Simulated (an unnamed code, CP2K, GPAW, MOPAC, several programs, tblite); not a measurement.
Many methods on one cell: InGaN2 (ordering on wurtzite)

InGaN2 as one 4-atom ordering (P3m1) on the wurtzite lattice, relaxed with r2SCAN in the unnamed code, was computed with several methods. Space group P3m1 (No. 156), trigonal; a = 3.359 Å, c = 5.505 Å in the conventional setting, 13.45 Å³ an atom. Around Ga lie 4 N at 1.92–2.03 Å; around In lie 4 N at 2.10–2.18 Å; around N lie 1 Ga at 1.92 Å and 3 In at 2.10 Å; around N lie 3 Ga at 2.03 Å and 1 In at 2.18 Å. Note: simulated data, non-magnetic, for a generated structure that need not be the stable one.

```cif
data_structure
_symmetry_space_group_name_H-M 'P 1'
_symmetry_Int_Tables_number 1
_cell_length_a 3.3594
_cell_length_b 3.3594
_cell_length_c 5.5048
_cell_angle_alpha 90.000
_cell_angle_beta 90.000
_cell_angle_gamma 120.000
_cell_volume 53.80
loop_
_atom_site_label
_atom_site_type_symbol
_atom_site_fract_x
_atom_site_fract_y
_atom_site_fract_z
_atom_site_occupancy
Ga1 Ga 0.33333 0.66667 0.00242 1
In1 In 0.66667 0.33333 0.50027 1
N1 N 0.33333 0.66667 0.35170 1
N2 N 0.66667 0.33333 0.89561 1
```

Gaps and times are for a single point on this cell; volume and bulk modulus come from each method's own relaxation or energy curve at fixed shape, which is too stiff where a cell has free coordinates or axes. Times are rough, from shared hosts (Intel Xeon 6975P-C), and each method has its own mesh and cell size. A double dagger marks a value from a curve with shape and coordinates held. PM6 (MOPAC), PM7 (MOPAC), GFN2-xTB (tblite) treat a cluster of cells at its zone centre, which samples few k points: where these miss a band edge, the gap comes out too large for that reason alone. Gaps from k meshes are read at a limited set of points (mesh, symmetry points, PBE's band edges), so each method's own least gap may be somewhat smaller. xTB and the PM methods were fitted mostly to molecules, and can miss a solid's gap by electronvolts. Minimal bases can be far off for gaps. GLLB-SC's gap includes the derivative discontinuity. d marks a direct gap, i an indirect one (no mark: not told apart), a dash a value that wasn't computed or didn't pass its checks.

```json
{"method": "light PBE (260 eV and a coarse mesh)", "kind": "light plane-wave", "gap (eV)": "0.30 d", "own volume (Å³/atom)": "–", "bulk modulus (GPa)": "–", "atoms computed": "4", "processor time": "1 s"}
{"method": "PM7 (MOPAC)", "kind": "semi-empirical", "gap (eV)": "5.48", "own volume (Å³/atom)": "13.64‡", "bulk modulus (GPa)": "280‡", "atoms computed": "72", "processor time": "–"}
{"method": "PM6 (MOPAC)", "kind": "semi-empirical", "gap (eV)": "5.54", "own volume (Å³/atom)": "–", "bulk modulus (GPa)": "–", "atoms computed": "72", "processor time": "–"}
{"method": "PBE", "kind": "semilocal", "gap (eV)": "0.35 d", "own volume (Å³/atom)": "13.88", "bulk modulus (GPa)": "142‡", "atoms computed": "4", "processor time": "7.9 s"}
{"method": "GFN2-xTB (tblite)", "kind": "tight binding", "gap (eV)": "0.90", "own volume (Å³/atom)": "12.49‡", "bulk modulus (GPa)": "118‡", "atoms computed": "72", "processor time": "–"}
{"method": "r2SCAN", "kind": "semilocal", "gap (eV)": "0.67 d", "own volume (Å³/atom)": "13.45", "bulk modulus (GPa)": "164‡", "atoms computed": "4", "processor time": "17 s"}
{"method": "PBE/SZV (CP2K)", "kind": "small basis", "gap (eV)": "0.37 d", "own volume (Å³/atom)": "14.45‡", "bulk modulus (GPa)": "137‡", "atoms computed": "4", "processor time": "–"}
{"method": "GLLB-SC (GPAW)", "kind": "model potential", "gap (eV)": "0.75", "own volume (Å³/atom)": "–", "bulk modulus (GPa)": "–", "atoms computed": "4", "processor time": "–"}
{"method": "PBE/single zeta (GPAW)", "kind": "small basis", "gap (eV)": "0.38 d", "own volume (Å³/atom)": "–", "bulk modulus (GPa)": "–", "atoms computed": "4", "processor time": "–"}
{"method": "PBE/DZVP (CP2K)", "kind": "small basis", "gap (eV)": "0.35 d", "own volume (Å³/atom)": "14.07‡", "bulk modulus (GPa)": "144‡", "atoms computed": "4", "processor time": "–"}
```

Against r2SCAN (0.67 eV) and with closed or daggered gaps left aside, the nearest gap at the points sampled is that of GLLB-SC (GPAW) (+0.08 eV) and the farthest that of PM6 (MOPAC) (+4.87 eV). r2SCAN is only a yardstick of convenience: semilocal gaps usually lie below measured ones, which GLLB-SC and hybrids aim to mend.

Volumes against r2SCAN's: PBE +3.2 %.

Runs without a result: GFN1-xTB (tblite) (single point).

Spin-orbit coupling is left out, which matters wherever the heavy atoms make up the band edges.
